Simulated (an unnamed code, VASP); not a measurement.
# Ga27HN27 (start site: H_i (bond centre, by N)) in two plane-wave programs

Wanted: the spread between two codes on one cell, functional and k mesh. The cell is taken from a series of runs on this material, whose earlier steps may have relaxed, scaled, displaced or heated it; both programs get it as it stands.

Calculated with the unnamed code; plane waves, with VASP 6.6.1 beside it; r2SCAN.

## 1. The starting structure

The cell holds 55 atoms: 27 Ga, 27 N and 1 H. Cell: a = 9.542 Å, b = 9.542 Å, c = 9.542 Å, α = 60.0°, β = 60.0°, γ = 60.0°. It derives from GaN (GaN (F-43m)). Nearest the centre at fractional (0.375, 0.542, 0.375): H55 at 0.52 Å, Ga17 at 1.19 Å, N41 at 1.57 Å, Ga15 at 2.54 Å, Ga23 at 2.54 Å, Ga14 at 2.55 Å, N35 at 2.56 Å, N43 at 2.56 Å. The cell carries charge −1.

As a file:

```xyz
55
Lattice="0.0000 6.7473 6.7473 6.7473 0.0000 6.7473 6.7473 6.7473 0.0000" Properties=species:S:1:pos:R:3 pbc="T T T"
Ga    6.7624   13.4868    6.7650
Ga    2.2778    8.9668    6.7814
Ga    4.5043   11.2293    6.7649
Ga    9.0191   13.4639    9.0221
Ga    4.5269    8.9707    9.0215
Ga    6.7483    4.4946    2.2605
Ga   11.2670   13.4712   11.2695
Ga    6.7603    2.2537    4.5311
Ga    8.9900    4.4836    4.5306
Ga    6.7788    8.9666    2.2803
Ga    2.2783    4.4653    2.2806
Ga   11.2328    6.7590    8.9922
Ga    9.0188    8.9704    4.5294
Ga    4.4285    4.4899    4.4309
Ga    6.7511    6.8121    4.4338
Ga    4.5285    2.2535    6.7627
Ga    6.8741    4.3747    6.8765
Ga    8.9914    6.7160    6.7634
Ga    6.7624   11.2292    4.5068
Ga    8.9900    6.7590   11.2353
Ga   11.2323    9.0023   11.2348
Ga    2.2578    4.4946    6.7509
Ga    4.4310    6.8124    6.7542
Ga    6.7489    8.9859    6.7514
Ga    4.5281    4.4837    8.9923
Ga    6.7610    6.7160    8.9936
Ga    8.9955    8.9961    8.9980
N     1.1530    1.0942    1.1556
N     3.4028    3.3435    1.1553
N     5.6250    5.6191    1.1370
N     3.3946    1.1010    3.3971
N     5.6307    3.3701    3.3914
N     7.8721    5.6123    3.3912
N     5.6372    1.1112    5.6396
N     7.9519    3.2920    5.6437
N    10.1323    5.6068    5.6394
N     1.1528    3.3435    3.4052
N     3.3354    5.6342    3.3379
N     5.6112    7.9092    3.3379
N     3.3886    3.3700    5.6332
N     5.2765    5.9609    5.2802
N     7.8724    7.8541    5.6342
N     5.6412    3.2919    7.9541
N     7.9544    5.6045    7.9565
N    10.1127    7.8798    7.8585
N     1.1345    5.6191    5.6273
N     3.3354    7.9092    5.6138
N     5.6249   10.1096    5.6274
N     3.3882    5.6123    7.8750
N     5.6318    7.8543    7.8751
N     7.8692   10.1216    7.8718
N     5.6370    5.6068   10.1347
N     7.8561    7.8797   10.1151
N    10.1118   10.1359   10.1142
H     5.8829    5.3590    5.8850
```

## 2. VASP: single point, r2SCAN

With cell and atoms fixed, the geometry can't cause a difference; cores, projectors, grids and the points listed under the comparison can.

Lines of VASP's logs that name or quote its potential files are left out.

Input file INCAR:

```
SYSTEM = Ga27HN27
PREC = Accurate
ENCUT = 580
EDIFF = 1E-06
NELM = 120
ISMEAR = 0
SIGMA = 0.01
LREAL = Auto
ALGO = Normal
METAGGA = R2SCAN
LASPH = .TRUE.
NELECT = 488
NBANDS = 288
LORBIT = 11
LWAVE = .FALSE.
LCHARG = .FALSE.
ISIF = 2
ISYM = 0
GGA_COMPAT = .FALSE.
EFERMI = MIDGAP
LMIXTAU = .TRUE.
KPAR = 4
```

Input file POSCAR:

```
Ga27HN27
1.0
    0.0000000000      6.7472908298      6.7472908298
    6.7472908298      0.0000000000      6.7472908298
    6.7472908298      6.7472908298      0.0000000000
Ga N H
27 27 1
Direct
    0.9996083732      0.0030124419      0.9992341088
    0.9982061951      0.0068476144      0.3307373284
    0.9996497110      0.0029546748      0.6646141305
    0.9979418187      0.3391969160      0.9975037504
    0.9978244719      0.3392235066      0.3317040344
    0.0005077620      0.3345192536      0.6656332272
    0.9984530449      0.6717679445      0.9980883263
    0.0018076802      0.6697286404      0.3322035259
    0.0017949496      0.6696747259      0.6627103187
    0.3310970480      0.0068537204      0.9978178536
    0.3310632174      0.0069420527      0.3307230134
    0.3348295353      0.9978891169      0.6668999755
    0.3320614346      0.3392238109      0.9974255501
    0.3329016948      0.3237962601      0.3325409216
    0.3330814439      0.3240390470      0.6765237799
    0.3325522154      0.6697306924      0.0014320703
    0.3243617442      0.6947935633      0.3240039960
    0.3325806818      0.6698087632      0.6627887097
    0.6649789799      0.0029593291      0.9992750447
    0.6672534402      0.9978982888      0.3344851307
    0.6672911824      0.9977991172      0.6669169591
    0.6660151766      0.3345136046      0.0001167085
    0.6769920404      0.3240384963      0.3326649450
    0.6660766490      0.3345278173      0.6657077346
    0.6630714542      0.6696583139      0.0014458682
    0.6631231500      0.6697898701      0.3322374301
    0.6668313185      0.6667477923      0.6664602924
    0.0812687051      0.0899938504      0.0808934553
    0.0812173358      0.0900140691      0.4143107078
    0.0838160249      0.0846895432      0.7489738240
    0.0817685468      0.4217033074      0.0814045728
    0.0837952462      0.4188357664      0.4156829135
    0.0838356649      0.4187614621      0.7479491383
    0.0825201246      0.7533084107      0.0821681854
    0.0729070552      0.7635392835      0.4149950840
    0.0825415560      0.7532538395      0.7484280428
    0.4146808992      0.0900008333      0.0808489552
    0.4176989062      0.0769982213      0.4173352585
    0.4176375522      0.0770587615      0.7545622414
    0.4160569178      0.4188199954      0.0833994808
    0.4420029129      0.3405692595      0.4414433877
    0.4161617227      0.4188709917      0.7478741211
    0.4153403580      0.7635199606      0.0725513233
    0.4154743826      0.7637381176      0.4151626632
    0.4168808495      0.7478094078      0.7509686442
    0.7493371101      0.0846780658      0.0834629949
    0.7549448992      0.0770690448      0.4172583427
    0.7493410459      0.0846832611      0.7489756937
    0.7483778766      0.4187521238      0.0834044936
    0.7482647122      0.4188786759      0.4157961711
    0.7502399787      0.4164185385      0.7498599925
    0.7487821080      0.7532530269      0.0821889057
    0.7513247443      0.7478176260      0.4165107060
    0.7512849837      0.7477129784      0.7509358534
    0.3972766474      0.4749223446      0.3969711556
```

Input file KPOINTS:

```
Points of the shifted mesh
8
Reciprocal
 0.2500000000  0.2500000000  0.2500000000 1
 0.2500000000  0.2500000000  0.7500000000 1
 0.2500000000  0.7500000000  0.2500000000 1
 0.2500000000  0.7500000000  0.7500000000 1
 0.7500000000  0.2500000000  0.2500000000 1
 0.7500000000  0.2500000000  0.7500000000 1
 0.7500000000  0.7500000000  0.2500000000 1
 0.7500000000  0.7500000000  0.7500000000 1
```

PAW data sets: Ga_d, N and H (PBE family, release 64).

The run is started by

```bash
$ mpirun -np 8 vasp_std
```

Numbers of over 12 decimals in the logs are rounded to 6 here.

Log:

```text
[banner, memory and clock lines left out]
running    8 mpi-ranks, on    1 nodes
[...]
|                                                                             |
|           W    W    AA    RRRRR   N    N  II  N    N   GGGG   !!!           |
|           W    W   A  A   R    R  NN   N  II  NN   N  G    G  !!!           |
|           W    W  A    A  R    R  N N  N  II  N N  N  G       !!!           |
|           W WW W  AAAAAA  RRRRR   N  N N  II  N  N N  G  GGG   !            |
|           WW  WW  A    A  R   R   N   NN  II  N   NN  G    G                |
|           W    W  A    A  R    R  N    N  II  N    N   GGGG   !!!           |
|                                                                             |
|     For optimal performance we recommend to set                             |
|       NCORE = 2 up to number-of-cores-per-socket                            |
|     NCORE specifies how many cores store one orbital (NPAR=cpu/NCORE).      |
|     This setting can greatly improve the performance of VASP for DFT.       |
[...]
DAV:   5    -0.718619081992E+03   -0.44426E+02   -0.43950E+02  7672   0.475E+01BRMIX: very serious problems
 the old and the new charge density differ
 old charge density:   487.00000 new  488.00000
BRMIX: very serious problems
 the old and the new charge density differ
 old charge density:   487.00000 new  488.00000
BRMIX: very serious problems
 the old and the new charge density differ
 old charge density:   487.00000 new  488.00000
BRMIX: very serious problems
 the old and the new charge density differ
 old charge density:   487.00000 new  488.00000
    0.382E+01
DAV:   6    -0.616542398149E+03    0.10208E+03   -0.17452E+02  7392   0.583E+01    0.123E+01
DAV:   7    -0.579462735087E+03    0.37080E+02   -0.35862E+01  5296   0.153E+01    0.847E+00
DAV:   8    -0.609774712614E+03   -0.30312E+02   -0.19464E+01  5376   0.317E+01    0.456E+00
DAV:   9    -0.580390156472E+03    0.29385E+02   -0.74516E+00  5088   0.147E+01    0.201E+00
[...]
DAV:  24    -0.583005653397E+03   -0.34349E-05   -0.27724E-06  3648   0.925E-03    0.169E-03
DAV:  25    -0.583005651713E+03    0.16844E-05   -0.10839E-06  2888   0.438E-03    0.573E-04
DAV:  26    -0.583005650908E+03    0.80513E-06   -0.38245E-07  2880   0.353E-03
   1 F= -.58300565E+03 E0= -.58300565E+03  d E =-.145161E-15
```

From OUTCAR (step 2):

```text
  Total       30.5441051     30.5425298     30.5443610     -5.8774280     -5.8618106      5.8139415
  in kB       79.6562214     79.6521132     79.6568889    -15.3277927    -15.2870638     15.1622255
  external PRESSURE =      79.6550745 kB  Pullay stress =       0.0000000 kB

 POSITION                                       TOTAL-FORCE (eV/Angst)
 -----------------------------------------------------------------------------------
      6.76245     13.48677      6.76497        -0.000055      0.006347      0.000083
      2.27778      8.96677      6.78139        -0.001523      0.004106      0.016273
      4.50428     11.22927      6.76486         0.003483     -0.004853     -0.005701
      9.01911     13.46385      9.02206         0.004835     -0.012419     -0.000042
      4.52694      8.97072      9.02145         0.005517      0.001280     -0.006278
      6.74832      4.49465      2.26052        -0.007185      0.006052      0.001144
     11.26701     13.47125     11.26947        -0.000715     -0.011362     -0.002320
      6.76033      2.25367      4.53105         0.003137      0.000383      0.003891
      8.98999      4.48361      4.53060         0.000075     -0.002946      0.008499
      6.77881      8.96658      2.28025         0.015967      0.008658     -0.002196
      2.27832      4.46526      2.28062        -0.001881     -0.005470      0.002091
     11.23282      6.75896      8.99224        -0.005567     -0.010474     -0.001242
      9.01876      8.97044      4.52936        -0.004855      0.005173      0.007143
      4.42850      4.48993      4.43093         0.003097     -0.009532      0.007521
[...]
-----------------------------------------------------------------------------------
    total drift:                               -0.059442     -0.012681     -0.051528

  FREE ENERGIE OF THE ION-ELECTRON SYSTEM (eV)
  ---------------------------------------------------
  free  energy   TOTEN  =      -583.0056509076 eV

  energy  without entropy=     -583.0056509076  energy(sigma->0) =     -583.00565091

[... 2 further parts left out ...]
```

The run ends at a pressure of 7.97 GPa, with forces up to 0.051 eV/Å.

## 3. The unnamed code: single point, r2SCAN

The unnamed code runs on its PAW soft_1 files.

The same cell, functional and mesh now go to the unnamed code.

Input file input.yaml:

```yaml
crystal:
  checkpoint: "../qm1.relax.run"
  host: checkpoint
total_charge: -1
basis:
  ecutwfc: 500
  xc_grid: 2
hamiltonian:
  xc: r2scan
  pseudopotentials: { kind: paw, paw: { folder: soft_1 } }
kpoints:
  mp_grid: { grid: [2, 2, 2], shift: [0.5, 0.5, 0.5] }
scf:
  occupations: { method: fixed }
  max_iter: 60
output:
  forces: true
  eigenvalues: true
  charged_corrections:
    epsilon: 6.0
    static_epsilon: 10.56
    defect_position: [0.375, 0.541667, 0.375]
  eigenstates: { localisation: true }
  populations: true
  band_densities: [{ bands: [v1, v1] }, { bands: [c1, c1] }]
  write_density: true
  write_potential: true
  volumetric_format: npy
checkpoint:
  read: "../qm1.relax.run"
  write: "../qm1.point.run"
  compress: false
  write_wavefunctions: false
  write_every: 100000
```

The run is started by

```bash
$ dft run input.yaml --threads 4 --pin off --max-ram 15073MiB --backend cpu --events-out ev --progress --plain --runs-dir out
```

Log:

```text
crystal.checkpoint: the structure is that of <dir>, a `relax` run, at its step 9: its result, under r2scan at a charge of -1 e; 55 atoms read, 0 with a starting moment; crystal.structure_sha256 for this input is
Engine: dft, aarch64-unknown-linux-gnu
Pseudopotentials: kind: paw
Pseudopotential: Ga, paw, valence charge 13, recommended cutoff 500 eV (meta_gga), soft_1/Ga.paw
Pseudopotential: N, paw, valence charge 5, recommended cutoff 500 eV (meta_gga), soft_1/N.paw
Pseudopotential: H, paw, valence charge 1, recommended cutoff 500 eV (meta_gga), soft_1/H.paw
Functional definition: r2SCAN
  parameter k0 = 0.174
  parameter k1 = 0.065
  parameter a1 = 4.9479
  exchange = r2scan_x(k0 = k0, k1 = k1, a1 = a1)
  correlation = r2scan_c
Crystal: 55 atoms, lattice volume = 614.353 Å³
Basis set: ecut = 500 eV, 15593 PW (Γ), exchange–correlation on 144×144×144 points (8 copies of the dense FFT grid, shifted against one another)
Bands: 299, of which v1, the nominal top of the filled ones, is band 244 counted from 1 (243 counted from 0)
Symmetry: 1 space group operations
Space group: P1 (ITA 1), of the structure as read, at distance tolerance 8.5e-5 Å
k-points: 4 of 8 (time reversal used)
Non-local potential: Ga, projectors of the file, l = 0: 2, l = 1: 2, l = 2: 3, l = 3: 1
Non-local potential: N, projectors of the file, l = 0: 2, l = 1: 2, l = 2: 1
Non-local potential: H, projectors of the file, l = 0: 2, l = 1: 1
PAW form: soft (Blöchl's): semilocal exchange-correlation on the pseudo side does not see the compensation charge
PAW frozen core: Ga, regenerated for the run's functional (the file was generated under x = pbe(κ = 0.804, μ = 0.219515), c = pbe(β = 0.066725))
PAW frozen core: N, regenerated for the run's functional (the file was generated under x = pbe(κ = 0.804, μ = 0.219515), c = pbe(β = 0.066725))
PAW one-centre angular grid: Ga, 590 points (default); XC on 160 Gauss nodes
PAW one-centre angular grid: N, 302 points (default); XC on 160 Gauss nodes
PAW one-centre angular grid: H, 302 points (default); XC on 160 Gauss nodes
Initial density: read from a saved state, or passed on in memory by an earlier SCF of this step, an earlier step, the calling program or the single point that the run made first
Initial wavefunctions: those read from a saved state, or passed on in memory by an earlier step or the calling program
Functional: x = r2scan, c = r2scan; τ floored in thin density (d = 2e-4 eV/Å³)
SCF iter   1: F=—  HF=-112762.064754 eV  |F-HF|=—  |Δ(HF+E_count)|=         —  Δρ=1.48e-6  dr2=1.63e-8  dr2_τ=3.06e-10  ethr=1.06e-11  ⟨swp⟩=3.0  Hψ=2943  notcnv=0
preconditioner: auto → Resta (q_TF=auto, 2.626 Å⁻¹)  ε∞=4.6  [insulator: Δε(μ)=0.112 eV  Ē_g=17.543 eV  n_scr=168 (ndim 8)  ℏωp=33.1 eV  f_vac=0.001  ε∞_Penn≈4.6]
SCF iter   2: F=-112762.064754 eV  HF=-112762.064754 eV  |F-HF|=2.44e-9  |Δ(HF+E_count)|=   3.78e-9  Δρ=1.02e-6  dr2=7.62e-9  dr2_τ=1.24e-10  ethr=3.35e-12  ⟨swp⟩=6.2  Hψ=5556  notcnv=0
SCF 1 converged in 2 iterations: F = -112762.064754 eV  dr2 = 7.62e-9
  greatest PAW one-centre occupation: 0.994 electrons in one spin orbital (limit 2), on the Ga atom at site 20 (counted from 0), in its partial waves of l = 2
SCF converged after 2 iterations
Free energy (F): -112762.064754 eV
Harris-Foulkes:  -112762.064754 eV  (|F-HF|=2.44e-9)
Internal energy: -112762.064754 eV  (E = F + TS)
E sigma→0 (E₀):  -112762.064754 eV
Fermi energy:    12.796191 eV
--- Per-component energies (eV) ---
  E_band       = -389.603670
  E_kinetic    = 6540.579579
  E_local      = -38226.437021  (includes V_loc(G=0)·N_el)
  E_nonlocal   = -1432.446315
  E_hartree    = 24265.981700
  E_xc         = -3154.576003
  E_vxc        = -3819.069937  (∫ρ·V_xc dr)
  E_paw        = -57811.453640  (= ΣΔE_a)
  E_vpaw       = -12192.973380  (= ΣTr[D̂ρ^β])
  E_aug_tail   = 0.000433  (compensation charges beyond the density's cutoff)
  E_vtau       = 208.779361  (kinetic-family band-sum trace: ∫τ·v_τ [+ j·A + Jᵃ·Aᵃ] dr)
  E_ewald      = -42925.282474
  E_core_change = -18.431014  (= ΣΔE_core)
  E_smearing   = -0.000000  (= −TS)
  E_closure    = -0.000000  (closes the sum)
  E_deformation_potential = -18.137281  (in the stress; not in F)
  Σ components = -112762.064754   (vs F -112762.064754, Δ=0.00e0)
--- Forces (eV/Å), atoms counted from 1 ---
  atom   1  Ga     0.00203402    -0.00056436    -0.00083106
  atom   2  N      0.00226805    -0.00154441     0.00231001
  atom   3  Ga    -0.00071258    -0.00106361    -0.00318652
  atom   4  N      0.00234585    -0.00199737     0.00153541
  atom   5  Ga     0.00097569    -0.00173580     0.00034722
  atom   6  N      0.00024154    -0.00049777     0.00048266
  atom   7  Ga    -0.00330924    -0.00176961    -0.00664657
  atom   8  N      0.00036687    -0.00087772     0.00093742
  atom   9  Ga     0.00228880     0.00283006    -0.00541896
[...]
k-point 2: bands = [... 240 lower, 8.9816, 9.0840, 9.2301, 12.7962, 13.3794, 13.6304, 13.9392, 14.3593, ... 51 higher]
  k-point 3: bands = [... 240 lower, 8.9580, 9.0922, 9.1920, 12.7051, 13.3637, 13.5998, 13.9846, 14.3901, ... 51 higher]
--- Löwdin populations: 55 sites ---
  site symbol       q [e]
     0     Ga     12.1827
     1      N      5.8181
     2     Ga     12.1940
     3      N      5.8180
     4     Ga     12.1823
     5      N      5.8161
     6     Ga     12.1883
     7      N      5.8157
     8     Ga     12.1887
     9      N      5.8151
    10     Ga     12.1807
    11      N      5.8150
    12     Ga     12.1850
    13      N      5.8193
    14     Ga     12.1797
    15      N      5.8161
    16     Ga     12.1801
    17      N      5.8194
    18     Ga     12.1940
    19      N      5.8180
    20     Ga     12.1962
    21      N      5.8235
    22     Ga     12.1751
    23      N      5.8237
[...]
47      N      5.8163
    48     Ga     12.1802
    49      N      5.8194
    50     Ga     12.1791
    51      N      5.8154
    52     Ga     12.1842
    53      N      5.8154
    54      H      0.8029
  spilling = 0.001720 (of n_electrons = 488.000000)
--- Band densities, each state counted as filled ---
  window                                       electrons  max residual (eV)  cut levels
  bands: [v1, v1]                               2.000000             3.5e-9           0
  bands: [c1, c1]                               2.000000             3.9e-5           0
```

The job ended after 55 s (4 threads of Arm Neoverse V2, shared host; peak memory 4.3 GiB).

## 4. Side by side

Known differences besides the potentials themselves: VASP keeps PBE cores, the unnamed code makes them for the functional; fixed occupations in the unnamed code, narrow Gaussian smearing in VASP; the cutoff is 500 eV in the unnamed code and 580 eV in VASP (PREC = Accurate, projectors in real space). Total energies have different zeros and are not compared.

Compared:

```tsv
quantity	unnamed code	VASP	difference
gap on the k mesh (eV)	0.112	0.111	+0.001
```

The largest component of a force difference here is 37 meV/Å. A gap on the mesh is an upper bound, since the band edges may lie between its points. The cell carries a charge of -1 e against a uniform background, so its pressure also hangs on how the neutralising background is counted, and in a defect's cell a gap may be the spacing between its levels.

## 5. Outcome

| Item | Value |
| --- | --- |
| difference in gap on the k mesh (single point, r2SCAN) | 0.0013 eV |
| r.m.s. force difference (single point, r2SCAN) | 8.5 meV/Å |

In words: The r.m.s. force difference is 8.5 meV/Å (single point, r2SCAN), within the 12 meV/Å picked in this series as the mark of a large difference. How closely two codes agree says nothing of how well the functional describes the real material.

[Lines on the potential files, build, host, timing and source positions are cut from VASP's logs without a mark.]

[Logs are printed without paths, hosts, clocks, repeated set-up lines and the standing remarks that a program may print on its own settings, such as how far it seeks lower states.]

[Hosts, paths, dates, database ids (printed as entryN), source tags and the programs' standing remarks are cut or masked in the printed files.]

[VASP runs that did not converge can be left out without a line of their own.]
